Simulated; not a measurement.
**Two states of LiCuS2**

```
Li S Cu
1.0
     6.87699    0.00000    0.00000
    -1.71925    2.97783    0.00000
    -1.71925    0.99261    6.32110
Li S Cu
2 4 2
Cartesian
  0.0000 1.9852 3.1605
  3.4385 1.9852 3.1605
  -1.7192 2.9778 4.9873
  1.7192 2.9778 4.9873
  1.7192 0.9926 1.3338
  5.1577 0.9926 1.3338
  0.0000 0.0000 0.0000
  3.4385 0.0000 0.0000
```

Single point with r2SCAN. Cutoff 500 eV, PAW datasets, 3×6×6 Γ-centred k mesh, cold filling (width 0.1949 eV).

State A: Cu7 up, Cu8 up (collinear spin). State B: no moments (no spin polarisation).

Q: Compare the two self-consistent states.

A: State A is lower by 3.6 meV an atom at zero smearing; in free energy at this smearing B lies +4.5 meV an atom from A. So small a gap isn't resolved on this mesh where a state is a metal.

```
state  free energy (meV/atom)  largest moment in a small sphere (μB)  net moment (μB/cell)  gap on mesh (eV)  pressure (GPa)  largest force (eV/Å)
    A                     0.0                                   0.34                  1.80             metal            -1.8                  0.17
    B                     4.5                                   0.00                  0.00             metal            -2.2                  0.18
```

Origin: a known structure type with other elements, at an estimated volume, so it need not be a known compound. Caveats: the k mesh is coarse if the cell is a metal; wide smearing.

Timing: of two timed runs behind this (inputs of 8 atoms), the shorter needed 97 s of wall time and the longer 9 min, on one thread (processor not recorded). The program was a development build.
